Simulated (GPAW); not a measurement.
# GePd (Pm-3m) in GPAW: convergence with density grid spacing (A)

Aim: find how far density grid spacing (A) must go before the results for GePd settle, at PBE. This setting moves, with any that are tied to it; all else stays.

Program: GPAW 26.7.0. These are calculated values, not measurements. Logs are shortened: lines on timing, memory, paths and dates and some standing lists are left out, and cuts for length are marked. The log counts tension as positive stress, the text compression.

## (1) The structure

It takes space group Pm-3m (No. 221, cubic). The conventional cell has a = 3.172 Å, b = 3.172 Å, c = 3.172 Å, α = 90.00°, β = 90.00°, γ = 90.00°. Around Ge (site symmetry m-3m) lie 8 Pd at 2.75 Å. Pd (site symmetry m-3m) has 8 Ge at 2.75 Å as nearest neighbours.

The cell was built by a generator and needn't be a form met in nature.

## (2) With density grid spacing (A) 0.24

run.py reads:

```python
from ase.dft.bandgap import bandgap
from ase.io import read, write
from ase.units import GPa
from gpaw import GPAW, PW

atoms = read('POSCAR')

calc = GPAW(mode=PW(600),
            h=0.24,
            xc='PBE',
            kpts={'size': (8, 8, 8), 'gamma': True},
            occupations={'name': 'fermi-dirac', 'width': 0.05},
            nbands=20,
            convergence={'density': 1e-05, 'energy': 1e-05},
            maxiter=100,
            txt='gpaw.txt')
atoms.calc = calc
energy = atoms.get_potential_energy()
forces = atoms.get_forces()
stress = atoms.get_stress()
calc.write('gs.gpw')
write('result.traj', atoms)
print(f'Energy: {energy:.6f} eV')
print('Forces (eV/A):')
print(forces.round(4))
print('Stress (GPa):', (stress / GPa).round(3))
print('Fermi level:', round(calc.get_fermi_level(), 4), 'eV')
print(f'Gap: {bandgap(calc)[0]:.4f} eV, direct: {bandgap(calc, direct=True)[0]:.4f} eV')
```

POSCAR reads:

```
GePd
1.0
    3.1716700000      0.0000000000      0.0000000000
    0.0000000000      3.1716700000      0.0000000000
    0.0000000000      0.0000000000      3.1716700000
Ge Pd
1 1
Direct
    0.0000000000      0.0000000000      0.0000000000
    0.5000000000      0.5000000000      0.5000000000
```

Potentials or basis: GPAW PAW data sets (gpaw-data 1.2.1), pw.

Started as:

```console
OMP_NUM_THREADS=1 python run.py
```

Run time: 8.6 s. Hardware: 1 thread of Arm Neoverse V2, shared host; peak memory 0.14 GiB.

What came out:

| Property | Result |
| --- | --- |
| Free energy | -8.9081 eV |
| Pressure | 0.3 GPa |
| Band gap on the k mesh | none (metal or under the smearing width) |

## (3) With density grid spacing (A) 0.2

run.py, as its differences from that of step 2:

```diff
@@ -8,3 +8,3 @@
 calc = GPAW(mode=PW(600),
-            h=0.24,
+            h=0.2,
             xc='PBE',
```

POSCAR is that of step 2.

Potentials or basis: GPAW PAW data sets (gpaw-data 1.2.1), pw.

Started as:

```console
OMP_NUM_THREADS=1 python run.py
```

Wall time 9.4 s (1 thread of Arm Neoverse V2, shared host); peak memory 0.15 GiB.

Results:

```
Free energy            : -8.9092 eV
Pressure               : 0.3 GPa
Band gap on the k mesh : none (metal or under the smearing width)
```

## (4) With density grid spacing (A) 0.17

run.py, as its differences from that of step 3:

```diff
@@ -8,3 +8,3 @@
 calc = GPAW(mode=PW(600),
-            h=0.2,
+            h=0.17,
             xc='PBE',
```

POSCAR is that of step 3.

Started as:

```console
OMP_NUM_THREADS=1 python run.py
```

Run time: 11 s. Hardware: 1 thread of Arm Neoverse V2, shared host; peak memory 0.15 GiB.

What came out:

| Property | Result |
| --- | --- |
| Free energy | -8.9092 eV |
| Pressure | 0.3 GPa |
| Band gap on the k mesh | none (metal or under the smearing width) |

## (5) With density grid spacing (A) 0.15

run.py, as its differences from that of step 4:

```diff
@@ -8,3 +8,3 @@
 calc = GPAW(mode=PW(600),
-            h=0.17,
+            h=0.15,
             xc='PBE',
```

POSCAR is that of step 4.

Started as:

```console
OMP_NUM_THREADS=1 python run.py
```

It took 19 s on 1 thread of Arm Neoverse V2, shared host; peak memory 0.16 GiB.

Results (log left out):

```
Free energy            : -8.9092 eV
Pressure               : 0.3 GPa
Band gap on the k mesh : none (metal or under the smearing width)
```

## (6) With density grid spacing (A) 0.13

run.py, as its differences from that of step 5:

```diff
@@ -8,3 +8,3 @@
 calc = GPAW(mode=PW(600),
-            h=0.15,
+            h=0.13,
             xc='PBE',
```

POSCAR is that of step 5.

Potentials or basis: GPAW PAW data sets (gpaw-data 1.2.1), pw.

Started as:

```console
OMP_NUM_THREADS=1 python run.py
```

Wall time 19 s (1 thread of Arm Neoverse V2, shared host); peak memory 0.16 GiB.

Results (log left out):

- Free energy: -8.9092 eV
- Pressure: 0.3 GPa
- Band gap on the k mesh: none (metal or under the smearing width)

## (7) With density grid spacing (A) 0.11

run.py, as its differences from that of step 6:

```diff
@@ -8,3 +8,3 @@
 calc = GPAW(mode=PW(600),
-            h=0.13,
+            h=0.11,
             xc='PBE',
```

POSCAR is that of step 6.

Started as:

```console
OMP_NUM_THREADS=1 python run.py
```

It took 34 s on 1 thread of Arm Neoverse V2, shared host; peak memory 0.19 GiB.

The run converged. Its results:

* Free energy: -8.9092 eV
* Pressure: 0.3 GPa
* Band gap on the k mesh: none (metal or under the smearing width)

## (8) With density grid spacing (A) 0.09

run.py, as its differences from that of step 7:

```diff
@@ -8,3 +8,3 @@
 calc = GPAW(mode=PW(600),
-            h=0.11,
+            h=0.09,
             xc='PBE',
```

POSCAR is that of step 7.

Potentials or basis: GPAW PAW data sets (gpaw-data 1.2.1), pw.

Started as:

```console
OMP_NUM_THREADS=1 python run.py
```

gpaw.txt:

```text
__  _  _
 | _ |_)|_||  |
 |__||  | ||/\| - 26.7.0

Input parameters:
  mode=PW(ecut=600.0),
  convergence={'density': 1e-05, 'energy': 1e-05},
  h=0.09,
  kpts=MonkhorstPack(size=(8, 8, 8), gamma=True),
  maxiter=100,
  nbands=20,
  occupations=Occupations(name='fermi-dirac', width=0.05),
  xc=XC(name='PBE')

Diagonalizing LCAO Hamiltonian
Converting LCAO to pw mode
   .-------.
  /|       |
 * |       |
 | |  Pd   |
 | .-------.
 |/       /
 Ge------*

Atoms  # Å, Bohr magnetons
|   | symbol |        x |        y |        z |    initial magnetic moments |
|---|--------|----------|----------|----------|-----------------------------|
| 0 |     Ge | 0.000000 | 0.000000 | 0.000000 | ( 0.0000,  0.0000,  0.0000) |
| 1 |     Pd | 1.585835 | 1.585835 | 1.585835 | ( 0.0000,  0.0000,  0.0000) |

Unit cell  # Å
| periodic |        x |        y |        z |  lengths |    angles |
|----------|----------|----------|----------|----------|-----------|
|      yes | 3.171670 | 0.000000 | 0.000000 | 3.171670 | 90.000000 |
|      yes | 0.000000 | 3.171670 | 0.000000 | 3.171670 | 90.000000 |
|      yes | 0.000000 | 0.000000 | 3.171670 | 3.171670 | 90.000000 |

Number of symmetries: 48
Symmetry operations  # r_c * U_cc + t_c -> r_c
|    | kind |            matrix            |
|----|------|------------------------------|
|  0 |  E   |  1, 0, 0,  0, 1, 0,  0, 0, 1 |
|  1 |  σ   |  1, 0, 0,  0, 1, 0,  0, 0,-1 |
|  2 |  σ   |  1, 0, 0,  0, 0, 1,  0, 1, 0 |
|  3 |  C4  |  1, 0, 0,  0, 0, 1,  0,-1, 0 |
|  4 |  C4  |  1, 0, 0,  0, 0,-1,  0, 1, 0 |
|  5 |  σ   |  1, 0, 0,  0, 0,-1,  0,-1, 0 |
|  6 |  σ   |  1, 0, 0,  0,-1, 0,  0, 0, 1 |
|  7 |  C2  |  1, 0, 0,  0,-1, 0,  0, 0,-1 |
|  8 |  σ   |  0, 1, 0,  1, 0, 0,  0, 0, 1 |
|  9 |  C2  |  0, 1, 0,  1, 0, 0,  0, 0,-1 |
| 10 |  C3  |  0, 1, 0,  0, 0, 1,  1, 0, 0 |
| 11 |  S6  |  0, 1, 0,  0, 0, 1, -1, 0, 0 |
| 12 |  S6  |  0, 1, 0,  0, 0,-1,  1, 0, 0 |
| 13 |  C3  |  0, 1, 0,  0, 0,-1, -1, 0, 0 |
| 14 |  C4  |  0, 1, 0, -1, 0, 0,  0, 0, 1 |
| 15 |  S4  |  0, 1, 0, -1, 0, 0,  0, 0,-1 |
| 16 |  C3  |  0, 0, 1,  1, 0, 0,  0, 1, 0 |
| 17 |  S6  |  0, 0, 1,  1, 0, 0,  0,-1, 0 |
| 18 |  σ   |  0, 0, 1,  0, 1, 0,  1, 0, 0 |
| 19 |  C4  |  0, 0, 1,  0, 1, 0, -1, 0, 0 |
| 20 |  C2  |  0, 0, 1,  0,-1, 0,  1, 0, 0 |
| 21 |  S4  |  0, 0, 1,  0,-1, 0, -1, 0, 0 |
| 22 |  S6  |  0, 0, 1, -1, 0, 0,  0, 1, 0 |
| 23 |  C3  |  0, 0, 1, -1, 0, 0,  0,-1, 0 |
| 24 |  S6  |  0, 0,-1,  1, 0, 0,  0, 1, 0 |
| 25 |  C3  |  0, 0,-1,  1, 0, 0,  0,-1, 0 |
| 26 |  C4  |  0, 0,-1,  0, 1, 0,  1, 0, 0 |
| 27 |  σ   |  0, 0,-1,  0, 1, 0, -1, 0, 0 |
| 28 |  S4  |  0, 0,-1,  0,-1, 0,  1, 0, 0 |
| 29 |  C2  |  0, 0,-1,  0,-1, 0, -1, 0, 0 |
| 30 |  C3  |  0, 0,-1, -1, 0, 0,  0, 1, 0 |
| 31 |  S6  |  0, 0,-1, -1, 0, 0,  0,-1, 0 |
| 32 |  C4  |  0,-1, 0,  1, 0, 0,  0, 0, 1 |
| 33 |  S4  |  0,-1, 0,  1, 0, 0,  0, 0,-1 |
| 34 |  S6  |  0,-1, 0,  0, 0, 1,  1, 0, 0 |
| 35 |  C3  |  0,-1, 0,  0, 0, 1, -1, 0, 0 |
| 36 |  C3  |  0,-1, 0,  0, 0,-1,  1, 0, 0 |
| 37 |  S6  |  0,-1, 0,  0, 0,-1, -1, 0, 0 |
| 38 |  σ   |  0,-1, 0, -1, 0, 0,  0, 0, 1 |
| 39 |  C2  |  0,-1, 0, -1, 0, 0,  0, 0,-1 |
| 40 |  σ   | -1, 0, 0,  0, 1, 0,  0, 0, 1 |
| 41 |  C2  | -1, 0, 0,  0, 1, 0,  0, 0,-1 |
| 42 |  C2  | -1, 0, 0,  0, 0, 1,  0, 1, 0 |
| 43 |  S4  | -1, 0, 0,  0, 0, 1,  0,-1, 0 |
| 44 |  S4  | -1, 0, 0,  0, 0,-1,  0, 1, 0 |
| 45 |  C2  | -1, 0, 0,  0, 0,-1,  0,-1, 0 |
| 46 |  C2  | -1, 0, 0,  0,-1, 0,  0, 0, 1 |
| 47 |  i   | -1, 0, 0,  0,-1, 0,  0, 0,-1 |

BZ-sampling:
  Number of BZ points: 512
  Number of IBZ points: 35

  Monkhorst-Pack size: [8, 8, 8]
  Monkhorst-Pack shift: [0.0625, 0.0625, 0.0625]

K-points  # in reciprocal-cell coordinates
|     |                                coordinates |     weight |
|-----|--------------------------------------------|------------|
|   0 | (  0.00000000,   0.00000000,   0.00000000) | 0.00195312 |
|   1 | (  0.12500000,   0.00000000,   0.00000000) | 0.01171875 |
|   2 | (  0.12500000,   0.12500000,   0.00000000) | 0.02343750 |
|   3 | (  0.12500000,   0.12500000,   0.12500000) | 0.01562500 |
|   4 | (  0.25000000,   0.00000000,   0.00000000) | 0.01171875 |
|   5 | (  0.25000000,   0.12500000,   0.00000000) | 0.04687500 |
|   6 | (  0.25000000,   0.12500000,   0.12500000) | 0.04687500 |
|   7 | (  0.25000000,   0.25000000,   0.00000000) | 0.02343750 |
|   8 | (  0.25000000,   0.25000000,   0.12500000) | 0.04687500 |
|   9 | (  0.25000000,   0.25000000,   0.25000000) | 0.01562500 |
| ... |                                            |            |
|  34 | (  0.50000000,   0.50000000,   0.50000000) | 0.00195312 |

Plane wave coefficients: 1080
Cutoff: 600.0 eV

Spin-components: 1 (collinear spins)
Bands:           20
Projectors:      11
Spin-degeneracy: 2
Datatype:        complex128

Parallelization:
  kpt:    1
  domain: 1
  band:   1

Density:
  Valence electrons: 20.0
  Components: 1
  Grid points: [36 36 36]
  Charge: 0.0  # |e|

Potential:
  Grid points: [36 36 36]

species:
  Ge:
    name:    Germanium
    Z:       32.0
    valence: 4
    core:    28
    charge:  0.0  # [|e|]
    compensation charges:
      type: gauss
      rc: 0.32  # [Å]
      lmax: 2
    cutoffs:
      filter: 1.77  # [Å]
      core: 3.42  # [Å]
    projectors
    | kind |    occ | energy [eV] | rcut [Å] |
    |------|--------|-------------|----------|
    |   4s |  2.000 |     -11.726 |    1.005 |
    |   4p |  2.000 |      -3.896 |    1.005 |
    |    s |        |      15.485 |    1.005 |
    |    p |        |      23.315 |    1.005 |
    |    d |        |       0.000 |    1.005 |

    Using partial waves for Ge as LCAO basis

  Pd:
    name:    Palladium
    Z:       46.0
    valence: 16
    core:    30
    charge:  0.0  # [|e|]
    compensation charges:
      type: gauss
      rc: 0.38  # [Å]
      lmax: 2
    cutoffs:
      filter: 2.38  # [Å]
      core: 2.28  # [Å]
    projectors
    | kind |    occ | energy [eV] | rcut [Å] |
    |------|--------|-------------|----------|
    |   5s |  0.000 |      -3.315 |    1.228 |
    |   4p |  6.000 |     -51.209 |    1.360 |
    |   5p |  0.000 |      -0.314 |    1.360 |
    |   4d | 10.000 |      -4.047 |    1.228 |
    |    s |        |      23.896 |    1.228 |
    |    d |        |      23.165 |    1.228 |

    Using partial waves for Pd as LCAO basis

Reference energy: -194325.128571  # eV

eigensolver:
  PPCG
  Converge bands: occupied
  niter=2

density mixing:
  MSR1-Mixer
  Pratt-step length: 0.05
  Maximum mixing coefficient: 0.75
  Old densities: 10
  SVD Regularization: 0.005
  Good broyden scale: 1.0
  Trust region scale: 1.0
  Backstep threshold: 4.0
  History deletion threshold: 6.0
  Fourier metric: weight=20.0, sigma=0.015

occupation numbers:
  Fermi-Dirac:
    width: 0.0500  # eV

poisson solver:
  ecut: 4800.0  # eV

xc functional:
  name: PBE with 2 nearest neighbor stencil

convergence criteria:
- Maximum integral of absolute [dens]ity change: 1e-05 electrons / valence electron
- Maximum [total energy] change in last 3 cyles: 1e-05 eV / valence electron
- Maximum integral of absolute [eigenst]ate change: 4e-08 eV^2 / valence electron
maximum number of iterations: 100

SCF iterations
|iter     | |      energy | eigst |  dens |
|---------|-|-------------|-------|-------|
|iter:   1| |  -11.104171 | +0.41 |       |
|iter:   2| |  -10.153438 | -1.93 | -0.83 |
|iter:   3| |   -8.959644 | -1.14 | -0.96 |
|iter:   4| |   -8.924646 | -2.60 | -1.54 |
|iter:   5| |   -8.906575 | -2.76 | -1.79 |
|iter:   6| |   -8.906310 | -4.72 | -2.80 |
|iter:   7| |   -8.906293 | -5.23 | -3.24 |
|iter:   8| |   -8.906293c| -6.56 | -3.91 |
|iter:   9| |   -8.906293c| -7.59c| -4.52 |
|iter:  10| |   -8.906293c| -8.17c| -5.07c|

Converged in 10 steps
Energy contributions relative to reference atoms: (reference = -194325.128571)

Energy contributions:
  Kinetic:           5.920331
  Coulomb:          -9.258749
  Zero:             -0.166706
  External:          0.000000
  Xc:               -5.398253
  Entropy:          -0.005833
  Spinorbit:         0.000000
  ----------------------------
  Free energy:      -8.909210
  Extrapolated:     -8.906293

dipole moment: (-10.362367, -10.362367, -10.362367)  # |e|*Ang

Fermi level: 9.617
Eigenvalues  # (at kpt = [0.000, 0.000, 0.000])
| band index |      eig [eV] | occ [0-2] |
|------------|---------------|-----------|
|          0 |       -40.806 |     2.000 |
|          1 |       -40.806 |     2.000 |
|          2 |       -40.806 |     2.000 |
|          3 |        -2.422 |     2.000 |
|          4 |         5.356 |     2.000 |
|          5 |         5.356 |     2.000 |
[... 9 lines left out ...]
|         15 |        28.001 |     0.000 |
|         16 |        28.001 |     0.000 |
|        ... |               |           |
|         19 |        29.470 |     0.000 |

No gap
No difference between direct/indirect transitions

Forces  # eV/Ang
|        x |        y |        z |
|----------|----------|----------|
|  0.00000 |  0.00000 |  0.00000 |  # Ge   0
| -0.00000 | -0.00000 | -0.00000 |  # Pd   1

Stress tensor  # eV/Ang^3
|         x |         y |         z |
|-----------|-----------|-----------|
| -0.001672 |  0.000000 |  0.000000 |
|  0.000000 | -0.001672 |  0.000000 |
|  0.000000 |  0.000000 | -0.001672 |

# Writing to gs.gpw (mode='')
```

stdout:

```text
Energy: -8.906293 eV
Forces (eV/A):
[[ 0.  0.  0.]
 [-0. -0. -0.]]
Stress (GPa): [-0.268 -0.268 -0.268  0.     0.     0.   ]
Fermi level: 9.6166 eV
Gap: 0.0000 eV, direct: 0.0000 eV
```

It took 51 s on 1 thread of Arm Neoverse V2, shared host; peak memory 0.23 GiB.

What came out:

```
Free energy            : -8.9092 eV
Pressure               : 0.3 GPa
Band gap on the k mesh : none (metal or under the smearing width)
```

## (9) Summary

| density grid spacing (A) | energy less the tightest run, at zero smearing (meV/atom) | SCF cycles | CPU time (s) | peak memory (GiB) |
| --- | --- | --- | --- | --- |
| 0.24 | 0.58 | 10 | 8.6 | 0.14 |
| 0.2 | 0.03 | 10 | 9.4 | 0.15 |
| 0.17 | -0.01 | 10 | 11 | 0.15 |
| 0.15 | -0.01 | 10 | 19 | 0.16 |
| 0.13 | -0.01 | 10 | 19 | 0.16 |
| 0.11 | 0.00 | 10 | 34 | 0.19 |
| 0.09 | 0.00 | 10 | 51 | 0.23 |

Against the tightest run, the energy stays within 1 meV/atom from 0.24 on. The tightest run that finished is the yardstick and may itself not be fully converged.
